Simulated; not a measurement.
This Ti₃N₂O structure is the end of a relaxation. The cell was found from a structure generator's guess, not taken from experiment.

Level of theory: DFT PBE, scalar-relativistic, plane waves, PAW. Cutoff 420 eV, Γ-centred mesh, Gaussian smearing, collinear spin.

```cif
data_structure
_symmetry_space_group_name_H-M 'P 1'
_symmetry_Int_Tables_number 1
_cell_length_a 3.9712
_cell_length_b 3.9712
_cell_length_c 3.9712
_cell_angle_alpha 77.971
_cell_angle_beta 77.971
_cell_angle_gamma 77.971
_cell_volume 59.01
loop_
_atom_site_label
_atom_site_type_symbol
_atom_site_fract_x
_atom_site_fract_y
_atom_site_fract_z
_atom_site_occupancy
Ti1 Ti 0.32852 0.00000 0.67148 1
Ti2 Ti 0.00000 0.67148 0.32852 1
Ti3 Ti 0.67148 0.32852 0.00000 1
N1 N 0.16838 0.16838 0.16838 1
N2 N 0.83162 0.83162 0.83162 1
O1 O 0.50000 0.50000 0.50000 1
```

Formation energies are uncorrected and refer to the elements' standard structures at the same level (N₂, O₂ as molecules).

Q: Find its symmetry and describe it.

A: R32 (No. 155), with N and O ordered on tungsten carbide sites. Conventional cell: a = 4.997 Å, c = 8.187 Å. Ti has 4 N at 2.14–2.15 Å, 2 O at 2.16 Å and 8 Ti at 2.73–2.91 Å; N has 6 Ti at 2.14–2.15 Å; around O lie 6 Ti at 2.16 Å.

Q: How far does it lie from the elements in energy?

A: −1.77 eV/atom.

Q: Is it a metal?

A: Yes, bands cross the Fermi level on the 12×12×12 mesh.

Q: Which magnetic moments does it keep?

A: 0.30 μB per atom net, the space between the atoms included; by site: Ti 0.3 (×3) μB.

The last run used collinear spin, a 12×12×12 mesh for its 6-atom cell and Gaussian smearing of 0.10 eV. The magnetic state reached may not be the lowest. A structure relaxed within its symmetry needn't be a true minimum. Another cell of Ti3N2O relaxed alike but without spin, in P-3m1, lies 177 meV/atom lower, so this cell isn't the stable form at this level.

Wall time of the runs with 6 atoms in the input, where recorded: PBE single point, 1.9 min; PBE cell relaxation (3 runs), 2.6 to 11 min each. They ran on one thread of Intel Xeon at 2.5 GHz (Skylake/Cascade Lake). Launch command: `dft run input.yaml --threads 1 --pin off --max-ram 2560MiB --backend cpu --events-out ev --progress --plain --runs-dir out`. Each time covers all that its run computed. The hosts were shared with other jobs. The program was a development build.
